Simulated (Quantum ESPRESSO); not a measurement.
# Pt2SeS in Quantum ESPRESSO: the effect of target pressure

The system is Pt2SeS.

```
Pt Se S
1.0
     4.41594    0.00000    0.00000
    -2.20797    3.82432    0.00000
     0.00000    0.00000    4.63674
Pt Se S
2 1 1
Direct
  0.33333 0.66667 0.00000
  0.66667 0.33333 0.00000
  0.00000 0.00000 0.00000
  0.00000 0.00000 0.50000
```

The cell was built by a generator and needn't be a form met in nature.

Alike in all runs:

| Item | Value |
| --- | --- |
| Program | Quantum ESPRESSO 7.5 |
| Task | phonons |
| Functional | LDA |
| Potentials or basis | PseudoDojo 0.4.1 SR LDA standard |
| Cutoff | 1170 eV |
| Density cutoff | 4680 eV |
| k mesh | 2 × 2 × 2, shifted |
| Occupations | fermi-dirac, width 0.05 eV |
| Spin | no spin polarisation |

Each run relaxes the cell or the atoms first.

One run gave: relaxed volume 19.07 Å³/atom; highest phonon frequency 333 cm⁻¹. Which target pressure did it use?
A. 5 GPa
B. 20 GPa
C. 40 GPa
D. 0 GPa
E. 10 GPa

E.

```tsv
target pressure	relaxed volume (Å³/atom)	highest phonon frequency (cm⁻¹)
0 GPa	20.54	218
5 GPa	19.73	282
10 GPa	19.07	333
20 GPa	18.04	415
40 GPa	16.60	540
```

Caveats: all runs use coarse meshes; some modes are imaginary; the cell is more than 3 GPa from zero pressure, which shifts response properties (some runs); the mesh is thin for the phonons of a metal (some runs); the volume moved by over 15 % at a fixed basis, so the end points are rough (some runs).

Timing: 5 timed runs behind this (LDA phonon) needed 2.5 to 3.2 min of wall time each (median 2.9 min), on 4 MPI ranks of Intel Xeon Platinum 8259CL (Skylake/Cascade Lake). The hosts were shared with other jobs.
